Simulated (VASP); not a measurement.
# Settings for PtS₂: Bader charges

PtS₂, P-3m1 (no. 164), 3 atoms in the cell. R2SCAN, Bader analysis of the density; PAW potentials Pt, S (PBE set). VASP 6.6.1.

Wanted: Bader charges within 0.02 e; Bader volumes within 2 %.

Bader charges: positive where electrons are lost; found after the run by Yu and Trinkle's weights, with regions from AECCAR0 + AECCAR2 (from CHGCAR where LAECHG is off, as in the naive input) and electrons from CHGCAR.

POSCAR:
```
PtS2
1.0
    3.5432000000      0.0000000000      0.0000000000
   -1.7716000000      3.0685012107      0.0000000000
    0.0000000000      0.0000000000      5.0388000000
Pt S
1 2
Direct
    0.0000000000      0.0000000000      0.0000000000
    0.6666666667      0.3333333333      0.7730000000
    0.3333333333      0.6666666667      0.2270000000
```

The series start from Fine FFT grid: 56 × 56 × 80; Cutoff ENCUT (eV): 500; k mesh: 6 × 6 × 4; PREC: Accurate. Each series keeps the choices made before it, and each single choice may use up half of a tolerance.

## Fine FFT grid

| Fine FFT grid | Bader charges, largest deviation (e) | Bader volumes, largest deviation against the largest value | SCF iterations |
|---|---|---|---|
| 30 × 30 × 42 | 0.041 | 0.97 % | 18 |
| 40 × 40 × 56 | 0.027 | 0.65 % | 18 |
| 56 × 56 × 80 | 0.015 | 0.37 % | 18 |
| 72 × 72 × 108 | 0.009 | 0.21 % | 18 |
| 90 × 90 × 126 | 0.005 | 0.14 % | 18 |
| 112 × 112 × 160 | 0.002 | 0.056 % | 18 |
| 140 × 140 × 196 (reference) | 0.000 | 0 % | 18 |

Chosen: 72 × 72 × 108, the loosest value from which every tighter one stays within half of the tolerance.

## Cutoff ENCUT (eV)

| Cutoff ENCUT (eV) | Bader charges, largest deviation (e) | Bader volumes, largest deviation against the largest value | SCF iterations | Time (s) |
|---|---|---|---|---|
| 250 | 0.052 | 0.51 % | 20 | 42 |
| 300 | 0.034 | 0.38 % | 23 | 48 |
| 350 | 0.021 | 0.24 % | 20 | 42 |
| 400 | 0.014 | 0.19 % | 20 | 48 |
| 500 | 0.008 | 0.11 % | 18 | 42 |
| 600 | 0.003 | 0.036 % | 17 | 48 |
| 750 (reference) | 0.000 | 0 % | 17 | 47 |

Chosen: 500.

## k mesh

| k mesh | Bader charges, largest deviation (e) | Bader volumes, largest deviation against the largest value | SCF iterations |
|---|---|---|---|
| 3 × 3 × 2 | 0.011 | 0.17 % | 18 |
| 4 × 4 × 3 | 0.002 | 0.015 % | 16 |
| 5 × 5 × 3 | 0.001 | 0.01 % | 16 |
| 6 × 6 × 4 | 0.000 | 0 % | 18 |
| 8 × 8 × 5 | 0.000 | 0 % | 18 |
| 10 × 10 × 6 | 0.000 | 0 % | 19 |
| 13 × 13 × 8 (reference) | 0.000 | 0 % | 19 |

Chosen: 4 × 4 × 3.

## PREC

| PREC | Bader charges, largest deviation (e) | Bader volumes, largest deviation against the largest value | SCF iterations | Time (s) |
|---|---|---|---|---|
| Accurate | 0.000 | 0 % | 16 | 30 |
| Normal | 0.000 | 0 % | 16 | 24 |

Chosen: Accurate; no other choice that stays within half of the tolerance saves 30 % of the time.

## All choices together

| Input | Bader charges, largest deviation (e) | Bader volumes, largest deviation against the largest value |
|---|---|---|
| pseudo valence density as the reference, default grid (naive) | 0.180 | 2.7 % |
| chosen settings | 0.019 | 0.35 % |
| reference settings throughout | 0.000 | 0 % |

The tolerance is met.

Values of the reference run: Bader charges: 0.4865, -0.2433, -0.2433 e; Bader volumes: 15.67, 19.56, 19.56 Å³.

## The input

INCAR:
```
ALGO = Normal ; EDIFF = 1E-6
ENCUT = 500 ; ISMEAR = 0
KPAR = 4 ; LAECHG = T
LASPH = T ; LCHARG = T
LMAXMIX = 4 ; LMIXTAU = T
LORBIT = 11 ; LREAL = F
LWAVE = F ; METAGGA = R2SCAN
NBANDS = 18 ; NELM = 120
NGXF = 72 ; NGYF = 72
NGZF = 108 ; PREC = Accurate
SIGMA = 0.02
```

KPOINTS:
```
Automatic mesh
0
Gamma
  4 4 3
  0 0 0
```

Commands:
```
cat potpaw_PBE.64/Pt/POTCAR potpaw_PBE.64/S/POTCAR > POTCAR
mpirun -np 4 vasp_std > vasp.out
# then, outside VASP: Bader regions from AECCAR0 + AECCAR2, electrons from CHGCAR
```

Limits: the charges usually drift with the spacing of the fine grid, so the finest grid run can still be off by some thousandths to hundredths of an electron.

The chosen input took VASP 6.6.1 30 s on 4 cores (Intel Xeon Platinum 8259CL @ 2.50GHz (Skylake/Cascade Lake)), a shared host.

## An input that fails: density file switched off

It ends without the result that was asked for.

Changes against the starting input:
```
- LCHARG = True
+ LCHARG = False
```
